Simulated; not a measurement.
## Cd2HgS3 (C2) at 2 levels of theory

One geometry, relaxed with PBE; plane waves with PAW potentials, scalar-relativistic. No spin polarisation. Gaps are the least over mesh and band path; pressure is positive in compression.

```cif
data_structure
_symmetry_space_group_name_H-M 'C2'
_symmetry_Int_Tables_number 5
_cell_length_a 7.2458
_cell_length_b 4.1099
_cell_length_c 9.7525
_cell_angle_alpha 90.000
_cell_angle_beta 96.505
_cell_angle_gamma 90.000
_cell_volume 288.55
loop_
_atom_site_label
_atom_site_type_symbol
_atom_site_symmetry_multiplicity
_atom_site_Wyckoff_symbol
_atom_site_fract_x
_atom_site_fract_y
_atom_site_fract_z
_atom_site_occupancy
Cd1 Cd 4 c 0.79697 0.79782 0.66326 1
Hg1 Hg 2 a 0.00000 0.30842 0.00000 1
S1 S 4 c 0.74925 0.79023 0.18137 1
S2 S 2 b 0.00000 0.51548 0.50000 1
```

| level | cutoff (eV) | k mesh | gap (eV) | pressure (GPa) |
| --- | --- | --- | --- | --- |
| PBE | 420 | 8×8×4 | 1.04 | 0.0 |

Question: What comes out on the same cell with r2SCAN?

Answer:
```csv
level,cutoff (eV),k mesh,gap (eV),pressure (GPa)
r2SCAN,500,8×8×4,1.42,-1.7
```

Spin-orbit coupling matters for the bands of heavy elements and is left out.

Another cell of Cd2HgS3 relaxed alike, in P3m1, lies 70 meV/atom lower, so this cell isn't the stable form at this level.

It was reached by relaxing an invented guess, and it needn't be the stable form of this composition.

Wall time of the runs, where recorded: PBE single point (6 atoms), 9.1 min; PBE cell relaxation (2 runs, 6 to 12 atoms), 7.6 to 14 min each; r2SCAN single point (6 atoms), 13 min. They ran on one thread of Intel Xeon at 2.5 GHz (Skylake/Cascade Lake). This isn't a like-for-like benchmark. The hosts were shared, and the program was a development build.
